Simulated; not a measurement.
# Al5C3N: ²⁷Al NMR of the central transition

Cell: a COD entry whose atoms were relaxed with PBE, the cell held.

Space group P6_3mc (No. 186); a = 3.2810, c = 21.6700 Å, γ = 120.00°.

```
site  Wyckoff  site symmetry       x       y       z
 Al1       2a            3m.  0.0000  0.0000  0.1591
 Al3       2b            3m.  0.3333  0.6667  0.2626
 Al5       2b            3m.  0.3333  0.6667  0.0446
 Al7       2a            3m.  0.0000  0.0000  0.3476
 Al9       2b            3m.  0.3333  0.6667  0.4528
 C11       2a            3m.  0.0000  0.0000  0.0020
 C13       2a            3m.  0.0000  0.0000  0.2489
 C15       2b            3m.  0.3333  0.6667  0.3657
   N       2b            3m.  0.3333  0.6667  0.1297
```

One atom of each set is listed.

All values are calculated (DFT, r2SCAN, plane waves and PAW, scalar-relativistic, 500 eV cutoff, Γ-centred 10×10×2 k-points, Fermi–Dirac smearing 0.02 eV), not measured.

²⁷Al has I = 5/2 and Q = 146.6 mb (Pyykkö 2018); at 9.4 T its Larmor frequency is ν₀ = 104.4 MHz. Only the quadrupole interaction is simulated: positions count from each site's isotropic chemical shift, and shift anisotropy, dipolar and J coupling are left out.

Problem. Simulate the second-order pattern (static powder, Gaussian broadening 2 kHz) of site Al9 (4 C at 1.89–2.17 Å).

Solution. The calculation gives C_Q = -16.7 MHz and η = 0.00, so ν_Q = 2.51 MHz and the centre of gravity lies at -154 ppm (-16.1 kHz).

(offset (kHz), height): (-58.91, 0), (-55.87, 11), (-52.83, 100), (-49.79, 59), (-46.74, 44), (-43.70, 36), (-40.66, 33), (-37.62, 30), (-34.57, 28), (-31.53, 26), (-28.49, 25), (-25.44, 24), (-22.40, 24), (-19.36, 23), (-16.32, 22), (-13.27, 23), (-10.23, 22), (-7.19, 22), (-4.14, 22), (-1.10, 21), (1.94, 17), (4.98, 18), (8.03, 19), (11.07, 20), (14.11, 21), (17.15, 23), (20.20, 26), (23.24, 31), (26.28, 42), (29.33, 71), (32.37, 7), (35.41, 0)

An axis of threefold or higher order runs through Al9, so V_zz lies along it and η is zero.

With these PAW files V_zz is typically within 2 to 3 % of all-electron values, but misses above 10 % occur on Al. The database positions were far from equilibrium, so the relaxed structure may not be the compound's real one.

The run took 46 s of wall time (46 s of CPU time) and 0.9 GiB at its peak, on 1 thread of Intel Xeon 6975P-C (Granite Rapids) (x86_64; 44 cores open to the job, memory cap 2.5 GiB, no GPU), a shared host with a load of 0.8 a core.
